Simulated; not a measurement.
input.yaml

```yaml
crystal:
  lattice:
    - [2.5217638571, 0.0, 0.0]
    - [0.0, 2.5217638571, 0.0]
    - [0.0, 0.0, 2.5217638571]
  atoms:
    - { symbol: Ti, position: [0.0, 0.0, 0.0] }
hamiltonian:
  xc: lda
  pseudopotentials:
    kind: paw
    paw:
      Ti: "pseudopotentials/Ti.paw"
basis:
  ecutwfc: 420
  fft_grid_basis: typed
kpoints:
  mp_grid: { grid: [14, 14, 14], shift: [0, 0, 0] }
magnetization:
  spin_polarized: false
scf:
  occupations: { method: fermi_dirac, width: 0.1 }
  lower_state_search: "off"
output:
  stress: true
```

Terminal output

```
Warning: the record states the generating functional pbe (its physics header spells it `PBE`), which answers neither for hamiltonian.xc's functional nor for the lda family's — results may be inconsistent (PPs are generated against a specific XC)
Engine: dft, aarch64-unknown-linux-gnu
Pseudopotentials: kind: paw
Pseudopotential: Ti, paw, valence charge 12, recommended cutoff 420 eV (normal) 
Functional definition: SPW92
  exchange = slater_x
  correlation = pw_c
Crystal: 1 atoms, lattice volume = 16.037 Å³
Basis set: ecut = 420 eV, 305 PW (Γ)
Bands: 10, of which v1, the nominal top of the filled ones, is band 6 counted from 1 (5 counted from 0)
Symmetry: 48 space group operations
Space group: Pm-3m (ITA 221), of the structure as read, at distance tolerance 2.5e-5 Å
k-points: 120 of 2744
Non-local potential: Ti, projectors of the file, l = 0: 3, l = 1: 2, l = 2: 3, l = 3: 1
PAW form: soft (Blöchl's): semilocal exchange-correlation on the pseudo side does not see the compensation charge
PAW frozen core: Ti, regenerated for the run's functional, and the local potential with it (the file was generated under x = pbe(κ = 0.804, μ = 0.2195149727645171), c = pbe(β = 0.06672455060314922))
PAW one-centre angular grid: Ti, 590 points (default); XC on 64 Gauss nodes
Initial density: superposition of atomic densities (neutral atoms: chi_scale 0, normalization atom), corrected by the library's trained network
Initial wavefunctions: pseudopotential atomic-orbital guess
Functional: x = slater, c = lda
SCF iter   1: F=—  HF=-2449.542264 eV  |F-HF|=—  |Δ(HF+E_count)|=         —  Δρ=1.06e-2  dr2=2.11e-2  ethr=1.77e-3  ⟨swp⟩=4.8  Hψ=6660  notcnv=0
SCF iter   2: F=—  HF=-2449.537410 eV  |F-HF|=—  |Δ(HF+E_count)|=   4.85e-3  Δρ=6.31e-3  dr2=6.86e-3  ethr=1.76e-4  ⟨swp⟩=1.9  Hψ=2313  notcnv=0
SCF iter   3: F=—  HF=-2449.535331 eV  |F-HF|=—  |Δ(HF+E_count)|=   2.08e-3  Δρ=1.48e-3  dr2=3.74e-4  ethr=5.72e-5  ⟨swp⟩=1.4  Hψ=1289  notcnv=0
SCF iter   4: F=—  HF=-2449.535206 eV  |F-HF|=—  |Δ(HF+E_count)|=   1.26e-4  Δρ=3.67e-4  dr2=1.63e-5  ethr=3.12e-6  ⟨swp⟩=2.6  Hψ=1998  notcnv=0
SCF iter   5: F=—  HF=-2449.535207 eV  |F-HF|=—  |Δ(HF+E_count)|=   1.13e-6  Δρ=4.68e-5  dr2=2.63e-7  ethr=1.36e-7  ⟨swp⟩=2.6  Hψ=1748  notcnv=0
SCF iter   6: F=-2449.535207 eV  HF=-2449.535207 eV  |F-HF|=1.34e-10  |Δ(HF+E_count)|=   1.85e-8  Δρ=2.89e-6  dr2=8.11e-10  ethr=8.33e-10  ⟨swp⟩=4.0  Hψ=3501  notcnv=0
SCF 1 converged in 6 iterations: F = -2449.535207 eV  dr2 = 8.11e-10
SCF converged after 6 iterations
Free energy (F): -2449.535207 eV
Harris-Foulkes:  -2449.535207 eV  (|F-HF|=1.34e-10)
Internal energy: -2449.471725 eV  (E = F + TS)
E sigma→0 (E₀):  -2449.503466 eV
Entropy (-TS):   -0.063482 eV (-63.482 meV/atom)
Fermi energy:    14.146766 eV
--- Per-component energies (eV) ---
  E_band       = -140.736372
  E_kinetic    = 277.150431
  E_local      = -818.534973  (includes V_loc(G=0)·N_el)
  E_nonlocal   = 14.750267
  E_hartree    = 341.609189
  E_xc         = -97.339772
  E_vxc        = -122.545769  (∫ρ·V_xc dr)
  E_paw        = -1000.932894  (= ΣΔE_a)
  E_vpaw       = -174.775830  (= ΣTr[D̂ρ^β])
  E_aug_tail   = 0.000101  (compensation charges beyond the density's cutoff)
  E_ewald      = -1166.500025
  E_core_change = 0.325950  (= ΣΔE_core)
  E_smearing   = -0.063482  (= −TS)
  E_closure    = -0.000000  (closes the sum)
  Σ components = -2449.535207   (vs F -2449.535207, Δ=0.00e0)
--- Stress (GPa, compression-positive) ---
        3.834710      -0.000000       0.000000
        0.000000       3.834710       0.000000
        0.000000       0.000000       3.834710
  P = ⅓ Tr σ = 3.8347 GPa (38.347 kbar)
```

The run behind this took 0.85 s (wall time) on 2 threads (processor not recorded). The program was a development build.
